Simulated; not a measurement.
Computed with DFT PBE, scalar-relativistic, plane waves, PAW. All cells share a 420 eV cutoff and Γ-centred k meshes spaced at most about 0.3 Å⁻¹ (about 0.25 or finer for metals, 2π included). No spin polarisation in the final relaxations.

Temperature and zero-point effects are left out.

Compare these two cells of BiAsSe, each relaxed at this level.

A.

```yaml
crystal:
  lattice:
    - [3.91557, 0.00000, 0.00000]
    - [0.00000, 3.91557, 0.00000]
    - [0.00000, 0.00000, 5.48528]
  atoms:
    - { symbol: Bi, position: [0.00000, 0.00000, 0.48062] }
    - { symbol: As, position: [0.50000, 0.50000, 0.24100] }
    - { symbol: Se, position: [0.50000, 0.50000, 0.79988] }
```

B.

```yaml
crystal:
  lattice:
    - [4.69173, 0.00000, 0.00000]
    - [-2.34587, 4.06316, 0.00000]
    - [0.00000, 0.00000, 5.76802]
  atoms:
    - { symbol: Bi, position: [0.66667, 0.33333, 0.11568] }
    - { symbol: As, position: [0.33333, 0.66667, 0.94294] }
    - { symbol: Se, position: [0.33333, 0.66667, 0.37955] }
```

Task: Which is lower in energy, and by how much?

Result: A is lower, by 31 meV/atom. A has space group P4mm (No. 99), 28.0 Å³/atom and no gap on its mesh; B has space group P3m1 (No. 156), 36.7 Å³/atom and a gap of 0.33 eV. Counting As or Se atoms around Bi (for each partner element, those within 1.25 times its shortest distance or 1.15 times the sum of covalent radii, where it is the nearest in units of that sum or under 1.3), A has Bi 8 and B has Bi 6. Even the lower one lies +0.07 eV/atom against the reference forms of the elements (uncorrected), so neither is stable at this level. In A, Bi has 4 As at 3.06 Å and 4 Se at 3.28 Å; As has 1 Se at 2.42 Å, 4 Bi at 3.06 Å and 1 Se at 3.07 Å; Se has 1 As at 2.42 Å, 1 As at 3.07 Å and 4 Bi at 3.28 Å. In B, around Bi lie 3 As at 2.89 Å and 3 Se at 3.11 Å; As has 1 Se at 2.52 Å, 3 Bi at 2.89 Å and 1 Se at 3.25 Å; Se is surrounded by 1 As at 2.52 Å, 3 Bi at 3.11 Å and 1 As at 3.25 Å. Both come from invented guesses.

Weakly bound directions are ill-defined at this level, which has no dispersion term (P3m1), and this can change margins and order among such cells. These runs have no spin–orbit coupling, which can matter for Bi. Kohn–Sham gaps at this level usually fall short of measured ones. The missing spin–orbit coupling can work the other way here. Cells relaxed within their symmetry can be saddle points.

Time and hardware: of two of the runs behind this (PBE cell relaxation; inputs of 3 atoms), the shorter needed 2.4 min of wall time and the longer 3.1 min, on one thread of Intel Xeon at 2.7 GHz. Launch command: `dft run input.yaml --threads 1 --pin off --max-ram 2560MiB --backend cpu --events-out ev --progress --plain --runs-dir out`. The hosts were shared, and the program was a development build.
